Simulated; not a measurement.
**Structure search for GaBiSe₄**

Level of theory: DFT PBE, scalar-relativistic, plane waves, PAW. Settings: cutoff 420 eV, Γ-centred meshes spaced at most about 0.3 Å⁻¹, and about 0.25 Å⁻¹ or finer for metals (2π included), Gaussian smearing. No spin polarisation.

Formation energies are uncorrected and refer to the elements' standard structures at the same level.

All energies are static (0 K, no zero-point motion). Larger cells and other orderings weren't all tried, so the list isn't exhaustive. No dispersion correction is applied, so the spacing and binding between layers, chains or molecules are poorly described (P2/c, Cmmm), and this can change margins and order among such cells. Spin–orbit coupling, which can matter for Bi, is left out. Kohn–Sham gaps at this level usually fall short of measured ones. The missing spin–orbit coupling can work the other way here. The reference form of Se is held partly by dispersion forces, which this level lacks.

Invented guesses were relaxed alike, and ends that match in structure were merged. ΔE counts from the first row. Coordination counts Se atoms around Bi and Ga (those within 1.25 times the shortest such distance or 1.15 times the sum of covalent radii; a plus sign parts nearer from farther groups; the shortest distance is added where it is long for a bond). The ends were matched against large subsets of the Crystallography Open Database and the Materials Project, so a missing match doesn't prove that a structure is unreported.

| # | reached from | type and space group | atoms | Å³/atom | coordination | ΔE (meV/atom) | gap on mesh (eV) | in databases |
| --- | --- | --- | --- | --- | --- | --- | --- | --- |
| 1 | a cell proposed by chemical analogy | P2/c (No. 13) | 12 | 33.6 | Ga 4, Bi 2+4 | 0 | 0.52 | no match |
| 2 | a cell proposed by chemical analogy | P2/m (No. 10) | 6 | 27.9 | Ga 2+4, Bi 6 | 24 | 0.00 | no match |
| 3 | CoNiAs4 type (P2/m) | P2/m (No. 10) | 6 | 27.6 | Ga 4+2, Bi 6 | 67 | 0.00 | no match |
| 4 | a cell proposed by chemical analogy | I-4 (No. 82) | 6 | 31.7 | Ga 4, Bi 4 | 110 | 0.07 | no match |
| 5 | DyYC4 type (Cmmm) | Cmmm (No. 65) | 6 | 27.6 | Ga 8 from 3.1 Å, Bi 8 | 304 | 0.00 | no match |
| 6 | random cell | P4/mmm (No. 123) | 6 | 30.4 | Ga 2, Bi 6 | 383 | 0.00 | no match |
| 7 | random cell | P4/mmm (No. 123) | 6 | 28.7 | Ga 2+4, Bi 6 | 436 | 0.00 | no match |
| 8 | TiVB4 type (P6/mmm) | P6/mmm (No. 191) | 6 | 25.0 | Ga 12 from 3.4 Å, Bi 12 from 3.3 Å | 484 | 0.00 | no match |
| 9 | LaErAl4 type (F-43m) | F-43m (No. 216) | 6 | 23.9 | Ga 12 from 3.4 Å, Bi 12 from 3.4 Å | 695 | 0.00 | no match |

The lowest: Space group P2/c (No. 13), monoclinic, a = 5.587 Å, b = 10.793 Å, c = 6.877 Å, β = 103.5°. Ga is surrounded by 4 Se at 2.40–2.52 Å; Bi is surrounded by 2 Se at 2.69 Å and 4 Se at 3.25–3.28 Å; Se on its first site has 1 Ga at 2.40 Å and 1 Bi at 2.69 Å; Se on its second site has 1 Se at 2.42 Å and 1 Ga at 2.52 Å. Its energy over the elements is −0.268 eV/atom. Whether it is stable depends on the other phases of the system, which aren't compared here. An observed structure of this formula, if there is one, may be missing.

```yaml
crystal:
  lattice:
    - [5.58672, 0.00000, 0.00000]
    - [0.00000, 10.79349, 0.00000]
    - [-1.60511, 0.00000, 6.68657]
  atoms:
    - { symbol: Ga, position: [0.50000, 0.21991, 0.75000] }
    - { symbol: Ga, position: [0.50000, 0.78009, 0.25000] }
    - { symbol: Bi, position: [0.00000, 0.17625, 0.25000] }
    - { symbol: Bi, position: [0.00000, 0.82375, 0.75000] }
    - { symbol: Se, position: [0.79697, 0.34489, 0.97325] }
    - { symbol: Se, position: [0.20303, 0.34489, 0.52675] }
    - { symbol: Se, position: [0.67932, 0.06572, 0.54863] }
    - { symbol: Se, position: [0.32067, 0.06572, 0.95137] }
    - { symbol: Se, position: [0.79697, 0.65511, 0.47325] }
    - { symbol: Se, position: [0.20303, 0.65511, 0.02675] }
    - { symbol: Se, position: [0.32067, 0.93428, 0.45137] }
    - { symbol: Se, position: [0.67932, 0.93428, 0.04863] }
```

The second: Space group P2/m (No. 10), monoclinic, a = 5.623 Å, b = 4.219 Å, c = 7.382 Å, β = 107.2°. Ga is surrounded by 2 Se at 2.46 Å and 4 Se at 2.79 Å; around Bi lie 6 Se at 2.97–3.05 Å; Se on its first site has 1 Se at 2.41 Å, 2 Ga at 2.79 Å and 1 Bi at 3.05 Å; Se on its second site has 1 Ga at 2.46 Å and 2 Bi at 2.97 Å. Counting Se atoms around Bi and Ga, the first has Ga 4, Bi 2+4 and the second has Ga 2+4, Bi 6. The first and the second both hold Se–Se pairs. Cells relaxed within their symmetry can be saddle points. Some structure types and database cells were kept out of the candidates from the start, so a known form may be missing.
